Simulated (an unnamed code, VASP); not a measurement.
## SiC: VASP beside the unnamed code

Contents of INCAR:

```
SYSTEM = SiC
PREC     = Accurate       ! precision mode
ENCUT    = 520            ! plane-wave cutoff, eV
EDIFF    = 1E-6           ! SCF threshold, eV
ISMEAR   = 0              ! smearing method
SIGMA    = 0.04           ! smearing width, eV
LREAL    = .False.        ! projectors in reciprocal space
LASPH    = .True.         ! aspherical terms in the spheres
NELM     = 100            ! most SCF steps
ALGO     = Fast           ! electronic algorithm
ISIF     = 2              ! what is computed and relaxed
LWAVE    = .False.        ! write WAVECAR
LCHARG   = .False.        ! write CHGCAR
LDIPOL   = .True.       
IDIPOL   = 3            
DIPOL    = 0.5 0.5 0.647
GGA      = PE             ! functional
NBANDS   = 26             ! bands
```

File KPOINTS:

```
regular mesh
0
Gamma
  6 6 1
  0 0 0
```

The input POSCAR:

```
SiC
1.0
    0.0000000000      6.2572776122      0.0000000000
   -5.4189613707     -3.1286388061      0.0000000000
    0.0000000000      0.0000000000     21.0800000000
Si C
4 4
Direct
    0.1666666667      0.3333333333      0.6463149691
    0.1657415620      0.8324537319      0.6463086075
    0.6660652315      0.3330521174      0.6470879970
    0.6657935131      0.8333781373      0.6463178207
    0.3327463020      0.1656147816      0.6473873806
    0.3327371587      0.6663914448      0.6468200765
    0.8335071697      0.1671756681      0.6473987912
    0.8319436256      0.6663675450      0.6473914468
```

Input for the unnamed code:

```yaml
crystal:
  lattice:
    - [0.0, 6.2572776122, 0.0]
    - [-5.4189613707, -3.1286388061, 0.0]
    - [0.0, 0.0, 21.08]
  atoms:
    - { symbol: Si, position: [0.1666666667, 0.3333333333, 0.6463149691] }
    - { symbol: Si, position: [0.165741562, 0.8324537319, 0.6463086075] }
    - { symbol: Si, position: [0.6660652315, 0.3330521174, 0.647087997] }
    - { symbol: Si, position: [0.6657935131, 0.8333781373, 0.6463178207] }
    - { symbol: C, position: [0.332746302, 0.1656147816, 0.6473873806] }
    - { symbol: C, position: [0.3327371587, 0.6663914448, 0.6468200765] }
    - { symbol: C, position: [0.8335071697, 0.1671756681, 0.6473987912] }
    - { symbol: C, position: [0.8319436256, 0.666367545, 0.6473914468] }
basis:
  ecutwfc: 420
kpoints:
  mp_grid: { grid: [6, 6, 1] }
hamiltonian:
  xc: pbe
  pseudopotentials: { kind: paw, paw: { folder: soft_1 } }
scf:
  occupations: { method: gaussian, width: 0.04 }
  n_extra_bands: 8
  max_iter: 160
output:
  forces: true
  eigenvalues: true
  write_density: true
  write_potential: true
  elf: true
  volumetric_format: npy
efield:
  axis: 3
  dipole_correction: true
```

Alike in both runs: task single point; functional PBE; k mesh 6 × 6 × 1; occupations gaussian, width 0.04 eV; no spin polarisation.

|  | VASP | unnamed code |
| --- | --- | --- |
| version | VASP 6.6.1 | unnamed code |
| potentials or method | VASP PAW PBE potentials, release 64 (Si, C) | scalar-relativistic, plane waves, PAW |
| plane-wave cutoff (eV) | 520 | 420 |
| valence electrons in the cell | 32 | 32 |

```tsv
	VASP	unnamed code	unnamed code less VASP
gap on the k mesh at the Fermi level (eV)	2.45	2.46	+0.008
least direct gap on the mesh (eV)	2.45	2.46	+0.008
rms of the force components (eV/Å)	0.067	0.067	-0.0002
```

Atom by atom the forces differ by 0.000 eV/Å (rms over components). The functional is the same, so the differences come from potentials, cutoffs and numerics. The unnamed code warned: «structure_snapped_to_symmetry».

How long it took:

|  | VASP | unnamed code |
| --- | --- | --- |
| wall time | not given | 3.8 s |
| run on | 1 core | 4 threads |
| processor | Intel Xeon 6975P-C (Granite Rapids) | Intel Xeon Platinum 8488C (Sapphire Rapids) |
| launch command | `mpirun -np 1 vasp_std > vasp.out` | `dft run input.yaml --threads 4 --pin off --max-ram 10240MiB --backend cpu --events-out ev --progress --plain --runs-dir out` |

Each run was timed once on a host shared with other jobs, which can slow it. A time includes anything else that the run computed. The unnamed code was a development build. These times show the scale of the cost.
